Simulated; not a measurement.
Input

```yaml
crystal:
  lattice:
    - [5.2732013318, 0.0, 0.0]
    - [-2.6366006659, 4.5667263126, 0.0]
    - [0.0, 0.0, 3.3030049738]
  atoms:
    - { symbol: Sc, position: [1.0, 1.0, 0.0] }
    - { symbol: Sc, position: [0.3333333333, 0.6666666667, 0.5] }
    - { symbol: Sc, position: [0.6666666667, 0.3333333333, 0.5] }
hamiltonian:
  xc: pbe
  pseudopotentials:
    kind: paw
    paw:
      Sc: "pseudopotentials/Sc.paw"
basis:
  ecutwfc: 420
  fft_grid_basis: typed
kpoints:
  mp_grid: { grid: [8, 8, 11], shift: [0, 0, 0] }
magnetization:
  spin_polarized: false
scf:
  occupations: { method: fermi_dirac, width: 0.1 }
  lower_state_search: "off"
output:
  stress: true
```

Output

```
Engine: dft, x86_64-unknown-linux-gnu
Pseudopotentials: kind: paw
Pseudopotential: Sc, paw, valence charge 11, recommended cutoff 420 eV (normal) 
Functional definition: PBE
  parameter kappa = 0.804
  parameter beta = 0.06672455060314922
  exchange = pbe_x(kappa = kappa, mu = beta*pi^2/3)
  correlation = pbe_c(beta = beta)
Crystal: 3 atoms, lattice volume = 79.541 Å³
Basis set: ecut = 420 eV, 1553 PW (Γ)
Bands: 21, of which v1, the nominal top of the filled ones, is band 17 counted from 1 (16 counted from 0)
Symmetry: 24 space group operations
Space group: P6/mmm (ITA 191), of the structure as read, at distance tolerance 4.3e-5 Å
k-points: 60 of 704
Non-local potential: Sc, projectors of the file, l = 0: 3, l = 1: 2, l = 2: 3, l = 3: 1
PAW form: soft (Blöchl's): semilocal exchange-correlation on the pseudo side does not see the compensation charge
PAW one-centre angular grid: Sc, 590 points (default); XC on 64 Gauss nodes
Initial density: superposition of atomic densities (neutral atoms: chi_scale 0, normalization atom), corrected by the library's trained network
Initial wavefunctions: pseudopotential atomic-orbital guess
Functional: x = pbe(κ = 0.804, μ = 0.2195149727645171), c = pbe(β = 0.06672455060314922)
SCF iter   1: F=—  HF=-6407.280026 eV  |F-HF|=—  |Δ(HF+E_count)|=         —  Δρ=2.95e-3  dr2=1.14e-2  ethr=1.77e-3  ⟨swp⟩=3.9  Hψ=4604  notcnv=0
SCF iter   2: F=—  HF=-6407.279177 eV  |F-HF|=—  |Δ(HF+E_count)|=   8.50e-4  Δρ=1.59e-3  dr2=1.98e-3  ethr=3.46e-5  ⟨swp⟩=1.4  Hψ=1801  notcnv=0
SCF iter   3: F=—  HF=-6407.279282 eV  |F-HF|=—  |Δ(HF+E_count)|=   1.05e-4  Δρ=9.14e-4  dr2=7.54e-4  ethr=6.01e-6  ⟨swp⟩=2.0  Hψ=1484  notcnv=0
SCF iter   4: F=—  HF=-6407.279373 eV  |F-HF|=—  |Δ(HF+E_count)|=   9.06e-5  Δρ=1.64e-4  dr2=1.84e-5  ethr=2.28e-6  ⟨swp⟩=1.9  Hψ=1511  notcnv=0
SCF iter   5: F=—  HF=-6407.279374 eV  |F-HF|=—  |Δ(HF+E_count)|=   1.54e-6  Δρ=2.89e-5  dr2=5.28e-7  ethr=5.57e-8  ⟨swp⟩=1.6  Hψ=1456  notcnv=0
SCF iter   6: F=-6407.279375 eV  HF=-6407.279375 eV  |F-HF|=4.26e-8  |Δ(HF+E_count)|=   2.21e-7  Δρ=7.20e-6  dr2=7.15e-8  ethr=3.03e-10  ⟨swp⟩=4.0  Hψ=3831  notcnv=0
SCF 1 converged in 6 iterations: F = -6407.279375 eV  dr2 = 7.15e-8
SCF converged after 6 iterations
Free energy (F): -6407.279375 eV
Harris-Foulkes:  -6407.279375 eV  (|F-HF|=4.26e-8)
Internal energy: -6407.072408 eV  (E = F + TS)
E sigma→0 (E₀):  -6407.175891 eV
Entropy (-TS):   -0.206966 eV (-68.989 meV/atom)
Fermi energy:    8.417950 eV
--- Per-component energies (eV) ---
  E_band       = -538.058243
  E_kinetic    = 777.391833
  E_local      = -2628.068204  (includes V_loc(G=0)·N_el)
  E_nonlocal   = 249.137277
  E_hartree    = 897.744747
  E_xc         = -310.744735
  E_vxc        = -384.401513  (∫ρ·V_xc dr)
  E_paw        = -2866.083194  (= ΣΔE_a)
  E_vpaw       = -347.610447  (= ΣTr[D̂ρ^β])
  E_aug_tail   = 0.000029  (compensation charges beyond the density's cutoff)
  E_ewald      = -2526.450161
  E_smearing   = -0.206966  (= −TS)
  E_closure    = -0.000000  (closes the sum)
  Σ components = -6407.279375   (vs F -6407.279375, Δ=0.00e0)
--- Stress (GPa, compression-positive) ---
       -3.493914      -0.000000       0.000000
        0.000000      -3.493914       0.000000
        0.000000       0.000000      -3.673938
  P = ⅓ Tr σ = -3.5539 GPa (-35.539 kbar)
```

Launched by

```sh
dft run input.yaml --threads 1 --pin off --max-ram 3584MiB --backend cpu --events-out ev --progress --plain --runs-dir out
```

On 1 thread of Intel(R) Xeon(R) Platinum 8259CL CPU @ 2.50GHz (Skylake/Cascade Lake) (shared host) this took about 6.3 s of wall time and 5.6 s of CPU time.
